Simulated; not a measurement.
Level: PBE, collinear spin; 420 eV; 4×4×4 Γ-centred mesh; gaussian occupations (width 0.0456 eV); the program, fixed geometry.

Computed maps in the lattice plane spanned by b (left to right, 7.78 Å, 24 points from zero) and c (bottom to top, 7.78 Å, 24 points from zero), 60° apart, at height 0.000 along a. The fields are smooth PAW ones with compensation charges, not the true ones near nuclei.

Valence density. Digits on a logarithmic scale: 0 up to 0.03 e/Å³, each further digit a factor of 1.6, 9 from 1.3 e/Å³ up:
```
334433333579999753333344
454432222357999753222234
455432111235677653211123
455543210123566653210123
456654321123456654321123
456665432223456665432223
456776543333456776543333
556777655555556777655555
666677666677666677666677
976666666799976666666799
997655556799997655556799
999654445699999654445699
999754334579999753333579
999753222357999753222357
677653211235677653211235
566654210124566653210123
456654321123456654321123
456665432223456665432123
456776544334456776543223
456777655555556777654333
456677666677666677665444
455666666799976666665544
355555556799997655555553
134444445699999654444443
```

Question: The cell is BeGa$_{7}$P$_{8}$. Which atoms lie within 0.2 Å of this plane, and where (fractions of b and c)?

Answer: Be at (0.00, 0.00), Ga at (0.00, 0.50), Ga at (0.50, 0.00), Ga at (0.50, 0.50). The whole cell:
```
CELL_PARAMETERS angstrom
0.00000 5.50022 5.50022
5.50022 0.00000 5.50022
5.50022 5.50022 0.00000
ATOMIC_POSITIONS crystal
Be 0.00000 0.00000 0.00000
Ga 0.00000 0.00000 0.50000
Ga 0.00000 0.50000 0.00000
Ga 0.00000 0.50000 0.50000
Ga 0.50000 0.00000 0.00000
Ga 0.50000 0.00000 0.50000
Ga 0.50000 0.50000 0.00000
Ga 0.50000 0.50000 0.50000
P 0.12488 0.12488 0.12488
P 0.12488 0.12488 0.62536
P 0.12488 0.62536 0.12488
P 0.12500 0.62500 0.62500
P 0.62536 0.12488 0.12488
P 0.62500 0.12500 0.62500
P 0.62500 0.62500 0.12500
P 0.62500 0.62500 0.62500
```

The state carries no moments; the state need not be the lowest.

Origin: a cell with a point defect, so it need not be a known compound.

Timing: the run behind this (16 atoms in its input) needed 2.3 min of wall time on 2 threads (processor not recorded). The program was a development build.
